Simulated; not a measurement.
**LaTe, relaxed from a PbO-type start to space group Pm-3m (read at 0.02 Å)**

Method: PBE, scalar-relativistic; no spin polarisation; PAW, 420 eV, 6×6×8 k-mesh, Gaussian smearing of 0.05 eV. The datasets are the program's generated set soft_2.

```cif
data_structure
_symmetry_space_group_name_H-M 'P4/mmm'
_symmetry_Int_Tables_number 123
_cell_length_a 3.9451
_cell_length_b 3.9451
_cell_length_c 3.9257
_cell_angle_alpha 90.000
_cell_angle_beta 90.000
_cell_angle_gamma 90.000
_cell_volume 61.10
loop_
_atom_site_label
_atom_site_type_symbol
_atom_site_symmetry_multiplicity
_atom_site_Wyckoff_symbol
_atom_site_fract_x
_atom_site_fract_y
_atom_site_fract_z
_atom_site_occupancy
La1 La 1 d 0.50000 0.50000 0.50000 1
Te1 Te 1 a 0.00000 0.00000 0.00000 1
```

The start was a prototype's sites filled with these elements. The Crystallography Open Database lists the compound in space group Fm-3m (rock salt), so this is a trial structure.

The cell above was scaled in volume, and shape and atoms were relaxed at each volume within its symmetry. Energies are counted from the cell above.

The cell is relaxed to zero pressure at this level.

```
V (Å³/atom)  ΔE (meV/atom)  P from the stress (GPa)
     28.869          18.16                     3.67
     29.327           9.29                     2.55
     29.938           2.20                     1.20
     30.549           0.00                    -0.02
     31.160           2.19                    -1.11
     31.771           8.34                    -2.10
     32.687          24.11                    -3.39
     33.604          46.71                    -4.49
```

Task: Do the energies and the pressures agree? Compare −ΔE/ΔV between neighbouring points (1 meV/Å³ = 0.1602 GPa) with the mean of their pressures.

Result: 
```json
{"interval (Å³/atom)": "28.87 to 29.33", "−ΔE/ΔV (GPa)": "3.1", "mean P (GPa)": "3.1"}
{"interval (Å³/atom)": "29.33 to 29.94", "−ΔE/ΔV (GPa)": "1.9", "mean P (GPa)": "1.9"}
{"interval (Å³/atom)": "29.94 to 30.55", "−ΔE/ΔV (GPa)": "0.6", "mean P (GPa)": "0.6"}
{"interval (Å³/atom)": "30.55 to 31.16", "−ΔE/ΔV (GPa)": "-0.6", "mean P (GPa)": "-0.6"}
{"interval (Å³/atom)": "31.16 to 31.77", "−ΔE/ΔV (GPa)": "-1.6", "mean P (GPa)": "-1.6"}
{"interval (Å³/atom)": "31.77 to 32.69", "−ΔE/ΔV (GPa)": "-2.8", "mean P (GPa)": "-2.7"}
{"interval (Å³/atom)": "32.69 to 33.60", "−ΔE/ΔV (GPa)": "-4.0", "mean P (GPa)": "-3.9"}
```
They differ by 0.02 GPa at most.

Task: What do the two routes give for V0, B0 and B0′?

Result: A third-order Birch–Murnaghan fit of the energies: V0 = 30.54 Å³/atom, B0 = 58 GPa, B0′ = 4.3. A polynomial of P in ln V, with B = −dP/d ln V at P = 0: V0 = 30.54 Å³/atom, B0 = 58 GPa, B0′ = 4.3.

B0·V0 = 57.7 GPa × 30.54 Å³ = 10.99 eV/atom sets the scale: near the minimum ΔE ≈ ½ B0 V0 x², with x = V/V0 − 1, and a pressure of 0.6 GPa squeezes the volume by about 1 %. At the ends of the curve: x = −5.5 % predicts 16.4 meV/atom and the run gives 18.2; x = +10.0 % predicts 55.4 meV/atom and the run gives 46.7. The lopsidedness is anharmonic: atoms resist being pushed together more than being pulled apart.

For elements this heavy, spin–orbit coupling would shift levels and gaps; it isn't included here. The run is a metal.

Wall-clock times with 4 atoms in the input, where recorded: PBE fixed-volume relaxation (7 runs), 13 to 16 s each; PBE single point, 34 s. They ran on 2 threads of Arm Neoverse V2. Launch command: `dft run input.yaml --threads 2 --pin off --max-ram 2662MiB --backend cpu --events-out ev --progress --plain --runs-dir out`. Each time covers all that its run computed. The hosts were shared with other jobs. The program was a development build.
